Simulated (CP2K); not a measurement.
# How the settings of CP2K move a run on LiH

Simulated with CP2K 2026.2. This is a test of settings. The cell was built from a prototype and was relaxed with r2SCAN in plane waves (unnamed code). Not every such cell is a known phase. All runs are without spin polarisation.

The symmetry is Fm-3m (No. 225, cubic); conventional cell a = 4.006 Å, 8.04 Å³ an atom. Li has 6 H at 2.00 Å; H has 6 Li at 2.00 Å.

The base run uses PBE in the SZV-MOLOPT-SR basis.

```
&GLOBAL
 PROJECT run
 RUN_TYPE ENERGY_FORCE
 PRINT_LEVEL LOW
&END GLOBAL
&FORCE_EVAL
 METHOD QS
 STRESS_TENSOR ANALYTICAL
 &DFT
  BASIS_SET_FILE_NAME BASIS_MOLOPT
  POTENTIAL_FILE_NAME GTH_POTENTIALS
  &QS
   EXTRAPOLATION USE_GUESS
  &END QS
  &MGRID
   CUTOFF 500
   REL_CUTOFF 50
  &END MGRID
  &XC
   &XC_FUNCTIONAL PBE
   &END XC_FUNCTIONAL
  &END XC
  &KPOINTS
   SCHEME MONKHORST-PACK 5 5 5
   SYMMETRY F
   FULL_GRID F
  &END KPOINTS
  &SCF
   ADDED_MOS 8
   EPS_SCF 1e-6
   MAX_SCF 80
   &DIAGONALIZATION
   &END DIAGONALIZATION
   &MIXING
    METHOD BROYDEN_MIXING
    ALPHA 0.3
   &END MIXING
   &SMEAR
    METHOD FERMI_DIRAC
    ELECTRONIC_TEMPERATURE [K] 232
   &END SMEAR
   &PRINT
    &ITERATION_INFO
    &END ITERATION_INFO
   &END PRINT
  &END SCF
  &PRINT
   &BAND_STRUCTURE
    FILE_NAME bands.bs
    ADDED_MOS 6
    &KPOINT_SET
     UNITS B_VECTOR
     SPECIAL_POINT 0.00000000 0.00000000 0.00000000
     NPOINTS 0
    &END KPOINT_SET
    &KPOINT_SET
     UNITS B_VECTOR
     SPECIAL_POINT 0.50000000 0.00000000 0.50000000
     NPOINTS 0
    &END KPOINT_SET
    &KPOINT_SET
     UNITS B_VECTOR
     SPECIAL_POINT 0.62500000 0.25000000 0.62500000
     NPOINTS 0
    &END KPOINT_SET
    &KPOINT_SET
     UNITS B_VECTOR
     SPECIAL_POINT 0.37500000 0.37500000 0.75000000
     NPOINTS 0
    &END KPOINT_SET
    &KPOINT_SET
     UNITS B_VECTOR
     SPECIAL_POINT 0.50000000 0.50000000 0.50000000
     NPOINTS 0
    &END KPOINT_SET
    &KPOINT_SET
     UNITS B_VECTOR
     SPECIAL_POINT 0.50000000 0.25000000 0.75000000
     NPOINTS 0
    &END KPOINT_SET
    &KPOINT_SET
     UNITS B_VECTOR
     SPECIAL_POINT 0.00000000 0.50000000 0.50000000
     NPOINTS 0
    &END KPOINT_SET
   &END BAND_STRUCTURE
  &END PRINT
 &END DFT
 &SUBSYS
  &CELL
   A 2.83266252 0.00000000 0.00000000
   B 1.41633126 2.45315770 0.00000000
   C 1.41633126 0.81771923 2.31285926
  &END CELL
  &COORD
   SCALED
   Li 0.00000000 0.00000000 0.00000000
   H 0.50000000 0.50000000 0.50000000
  &END COORD
  &KIND Li
   BASIS_SET SZV-MOLOPT-SR-GTH
   POTENTIAL GTH-PBE
  &END KIND
  &KIND H
   BASIS_SET SZV-MOLOPT-SR-GTH
   POTENTIAL GTH-PBE
  &END KIND
 &END SUBSYS
 &PRINT
  &STRESS_TENSOR
  &END STRESS_TENSOR
  &FORCES
  &END FORCES
 &END PRINT
&END FORCE_EVAL
```

Command: `cp2k.psmp -i run.inp`. It took 10 s on 2 threads of AMD EPYC 7B13 (Zen 3), on a shared host, peak memory 0.24 GiB.

It converged with a gap of 2.20 eV and a pressure of -0.82 GPa (positive in compression). Pressures on CP2K's grid carry noise of some tenths of a GPa.

Each further run moved one setting: ELECTRONIC_TEMPERATURE (smearing temperature in K); EPS_SCF (SCF threshold); XC_FUNCTIONAL (functional, with the PBE potentials kept); MAX_SCF (limit on SCF cycles). Changes are from the base run, which isn't itself converged in every setting; energies of another Hamiltonian, functional, basis or charge aren't compared, and those at a high electronic temperature are mostly its entropy term. CP2K's gap is over the listed points.

```csv
setting,how it ended,gap change (eV),energy change (meV/atom),pressure change (GPa),time (s)
ELECTRONIC_TEMPERATURE = 1000,converged,0.00,0.0,0.00,10
EPS_SCF = 1e-4,converged,0.00,0.0,0.00,8.6
XC_FUNCTIONAL = OLYP,converged,0.32,–,1.07,10
ELECTRONIC_TEMPERATURE = 3000,converged,0.00,0.0,0.00,11
ELECTRONIC_TEMPERATURE = 50,converged,0.00,0.0,0.00,11
MAX_SCF = 4 (poor on purpose),not converged,–,–,–,5.6
```

ELECTRONIC_TEMPERATURE = 1000 changes nothing that matters here. EPS_SCF = 1e-4 changes nothing that matters here. ELECTRONIC_TEMPERATURE = 3000 changes nothing that matters here. ELECTRONIC_TEMPERATURE = 50 changes nothing that matters here. With MAX_SCF = 4 the cycle ended unconverged.

The end of the log, shortened, for MAX_SCF = 4:

```
 *   ___                                                                       *
 *  /   \                                                                      *
 * [ABORT]                                                                     *
 *  \___/     SCF run NOT converged. To continue the calculation regardless,   *
 *    |             please set the keyword IGNORE_CONVERGENCE_FAILURE.         *
 *  O/|                                                                        *
 * /| |                                                                        *
 ===== Routine Calling Stack =====
            4 scf_env_do_scf
            3 qs_energies
            2 qs_forces
            1 CP2K
```
